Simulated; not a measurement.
Level of theory: DFT PBE, scalar-relativistic, plane waves, PAW. Cutoff 420 eV, Γ-centred meshes of about 0.25 Å⁻¹ or finer for metals and 0.3 Å⁻¹ for insulators (2π included), Gaussian smearing. No spin polarisation.

These are static total energies at zero pressure.

Two relaxed structures of HfBi3O:

A.

```
CELL_PARAMETERS angstrom
3.63241 0.00000 0.00000
0.00000 3.63241 0.00000
0.00000 0.00000 19.80470
ATOMIC_POSITIONS crystal
Hf 0.00000 0.50000 0.94044
Hf 0.50000 0.00000 0.05956
Bi 0.50000 0.00000 0.57108
Bi 0.50000 0.00000 0.83673
Bi 0.00000 0.50000 0.67190
Bi 0.00000 0.50000 0.42892
Bi 0.00000 0.50000 0.16328
Bi 0.50000 0.00000 0.32810
O 0.50000 0.50000 0.00000
O 0.00000 0.00000 0.00000
```

B.

```
CELL_PARAMETERS angstrom
3.27169 0.00000 0.00000
0.00000 5.93690 3.59709
0.00000 -5.93690 3.59709
ATOMIC_POSITIONS crystal
Hf 0.50000 0.54070 0.54070
Bi 0.00000 0.90870 0.45281
Bi 0.00000 0.45281 0.90870
Bi 0.00000 0.93574 0.93574
O 0.00000 0.38765 0.38765
```

**Question.** Which is lower in energy, and by how much?

**Answer.** A is lower, by 96 meV/atom. A has space group P4/nmm (No. 129), 26.1 Å³/atom and no gap on its mesh; B has space group Amm2 (No. 38), 27.9 Å³/atom and no gap. Counting Bi or Hf atoms around O (for each partner element, those within 1.25 times its shortest distance or 1.15 times the sum of covalent radii, where it is the nearest in units of that sum or under 1.3), A has O 4 and B has O 2. In A, Hf has 4 O at 2.17 Å, 4 Bi at 3.29 Å and 8 Hf at 3.49–3.63 Å; around Bi on its first site lie 4 Bi at 3.25 Å and 8 Bi at 3.63–3.81 Å; O has 4 Hf at 2.17 Å, 4 O at 2.57 Å, 4 O at 3.63 Å and 4 Bi at 3.71 Å; 2 more sites not described. In B, Hf is surrounded by 2 O at 1.97 Å, 2 Hf at 3.27 Å and 6 Bi at 3.28–3.32 Å; Bi on a site of symmetry m is surrounded by 3 Bi at 3.27 Å, 2 Hf at 3.32 Å, 2 O at 3.43–3.56 Å and 3 Bi at 3.64–3.68 Å; O has 2 Hf at 1.97 Å, 5 Bi at 3.25–3.56 Å, 2 O at 3.27 Å and 1 Bi at 3.94 Å; 1 more site not described. Both come from trial cells of a structure search.

These runs have no spin–orbit coupling, which can matter for Bi and Hf. Cells relaxed within their symmetry can be saddle points.

Wall time of the runs, where recorded: PBE cell relaxation (2 runs, 5 to 10 atoms), 6.6 to 8.8 min each on one thread; PBE phonon run, 16 min on 3 threads. They ran on Arm Neoverse V2. Launch command of the longest: `dft run input.yaml --threads 3 --pin off --max-ram 7680MiB --backend cpu --events-out ev --progress --plain --runs-dir out`. This isn't a like-for-like benchmark. The hosts were shared with other jobs. The program was a development build.
